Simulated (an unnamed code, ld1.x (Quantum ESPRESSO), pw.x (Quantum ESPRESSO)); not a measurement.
**From atom to crystal: ultrasoft potential for rubidium**

rubidium (Rb), ultrasoft, made with ld1.x (Quantum ESPRESSO) 7.5 (PBEsol, scalar-relativistic). Core [Ar] 3d10, reference 4s2 4p6 4d0 5s0 5p0 (charge +1). Waves: 4s (bound): rcut 1.90, rcutus 2.05 bohr; 5s (bound, empty): rcut 1.90, rcutus 2.05 bohr; 4p (bound): rcut 3.35, rcutus 3.60 bohr; 5p (bound, empty): rcut 3.35, rcutus 3.60 bohr; 4d (bound, empty): rcut 4.35, rcutus 4.60 bohr; 4d channel at 0.5 Ry: rcut 4.35, rcutus 4.60 bohr. Local part: all-electron potential smoothed inside 4.05 bohr (lloc = -1). Core correction: none. Augmentation charge: PSQ, inside the norm-conserving radii.

Crystal test: bcc Rb in pw.x 7.5, no spin, 8³ k-points, Fermi–Dirac smearing 0.01 Ry, cutoffs 40/320 Ry. The reference is all-electron LAPW (unnamed code) with the same functional, mesh and smearing; V0 and B0 come from Birch–Murnaghan fits to the pressures at five volumes. Errors are pseudo minus all-electron; Δ is the rms difference of the E(V) curves that follow from these fits, minima aligned, over ±6 % about the mean V0. Mesh and smearing are coarse, so the numbers serve the comparison and aren't converged zero-temperature values; the lattice is a test structure that the element need not adopt.

All-electron: a0 = 5.579 Å (V0 = 86.80 Å³/atom), B0 = 2.9 GPa.

Q: How far does the potential miss the all-electron equation of state?

A: mean pressure error (GPa): +0.06; a0 (Å): 5.615; a0 error (%): +0.66; B0 error (%): -0.1; Δ (meV/atom): 1.1. This is a poor potential for the solid. Atomic configuration tests: test run stopped at test 3 of 7 (negative rho).

| V (Å³/atom) | P all-electron (GPa) | P pseudo (GPa) |
| --- | --- | --- |
| 82.546 | 0.16 | 0.23 |
| 84.719 | 0.07 | 0.14 |
| 86.891 | -0.00 | 0.06 |
| 89.063 | -0.07 | -0.02 |
| 91.236 | -0.13 | -0.08 |

Q: At the middle volume, how do free energy and pressure move when the wave cutoff is lowered (ecutrho held at 320 Ry)?

A:

```json
{"cutoff (Ry)": "18", "shift of F (meV/atom)": "+6.4", "shift of P (GPa)": "-0.01"}
{"cutoff (Ry)": "24", "shift of F (meV/atom)": "+1.7", "shift of P (GPa)": "-0.01"}
{"cutoff (Ry)": "32", "shift of F (meV/atom)": "+0.2", "shift of P (GPa)": "+0.00"}
```

The run at the middle volume (29 k-points, 11 iterations) took about 18 s on one core of a shared host (Intel(R) Xeon(R) 6975P-C, 192 threads, 756 GiB, load 90).
